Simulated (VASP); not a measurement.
# SrZrO3 in VASP: one cell, several levels of theory

One table from this session's results is given with a row withheld; the runs are named, their logs left out.

The runs shown are made with VASP 6.6.1. PAW datasets, plane waves. Computed at 0 K without zero-point motion; spin polarisation is off.

## The system as given

The cell comes from an earlier relaxation with r2SCAN in another program.

It is cubic, Pm-3m (No. 221); conventional cell a = 4.148 Å, 14.27 Å³ an atom. Around Sr lie 12 O at 2.93 Å; around Zr lie 6 O at 2.07 Å; around O lie 2 Zr at 2.07 Å and 4 Sr at 2.93 Å.

Structure file:

```cif
data_structure
_symmetry_space_group_name_H-M 'Pm-3m'
_symmetry_Int_Tables_number 221
_cell_length_a 4.1477
_cell_length_b 4.1477
_cell_length_c 4.1477
_cell_angle_alpha 90.000
_cell_angle_beta 90.000
_cell_angle_gamma 90.000
_cell_volume 71.35
loop_
_atom_site_label
_atom_site_type_symbol
_atom_site_symmetry_multiplicity
_atom_site_Wyckoff_symbol
_atom_site_fract_x
_atom_site_fract_y
_atom_site_fract_z
_atom_site_occupancy
Sr1 Sr 1 a 0.00000 0.00000 0.00000 1
Zr1 Zr 1 b 0.50000 0.50000 0.50000 1
O1 O 3 c 0.50000 0.50000 0.00000 1
```

The first run:

Contents of INCAR:

```
ENCUT = 520.000000
SIGMA = 0.020000
EDIFF = 1.00e-07
GGA = PE
PREC = Accurate
IBRION = -1
ISIF = 2
ISMEAR = -1
NBANDS = 28
NELM = 120
NSW = 0
LASPH = .TRUE.
LCHARG = .FALSE.
LWAVE = .FALSE.
LREAL = .FALSE.
```

Contents of KPOINTS:

```
KPOINTS created by Atomic Simulation Environment
0
Gamma
6 6 6
0 0 0
```

Contents of KPOINTS_OPT:

```
special points
4
Reciprocal
0.0000000000 0.0000000000 0.0000000000 1
0.0000000000 0.5000000000 0.0000000000 1
0.5000000000 0.5000000000 0.0000000000 1
0.5000000000 0.5000000000 0.5000000000 1
```

Contents of POSCAR:

```
Sr Zr O
 1.0000000000000000
     4.1476675935041571    0.0000000000000000    0.0000000000000000
     0.0000000000000000    4.1476675935041571    0.0000000000000000
     0.0000000000000000    0.0000000000000000    4.1476675935041571
 Sr  Zr  O
   1   1   3
Cartesian
 -0.0000000000000000  0.0000000000000000  0.0000000000000000
  2.0738337967520790  2.0738337967520790  2.0738337967520790
  2.0738337967520790  2.0738337967520790  0.0000000000000000
  2.0738337967520790  0.0000000000000000  2.0738337967520790
  0.0000000000000000  2.0738337967520790  2.0738337967520790
```

The run uses the recommended PBE PAW datasets (40 valence electrons a neutral cell).

The run is started by

```console
$ mpirun -np 1 vasp_std
```

Steps of the session up to this table: Single point with PBE; Single point with r2SCAN; Single point with LDA; Single point with PBEsol; Single point with PBE+SOC.

One table of the session follows, with a row left open; its other results are not shown here.

| level | gap (eV) |
| --- | --- |
| PBE | 3.35 |
| r2SCAN | 3.88 |
| LDA | 3.22 |
| PBEsol | 3.26 |
| PBE+SOC | ? |

Q: Estimate the row for PBE+SOC from the others.

**Answer.** gap (eV): 3.32. In the column «gap (eV)» it lies between PBEsol (3.26) and PBE (3.35).

Time and hardware: 5 timed runs behind this (inputs of 5 atoms) took 38 s to 3.3 min of wall time each (median 50 s), on one MPI rank of Intel Xeon Platinum 8488C. Of these: LDA single point, 38 s; PBEsol single point, 41 s; PBE single point, 50 s; r2SCAN single point, 1.9 min. Launch command of the longest: `mpirun -np 1 vasp_ncl`. This isn't a like-for-like benchmark. The hosts were shared with other jobs.
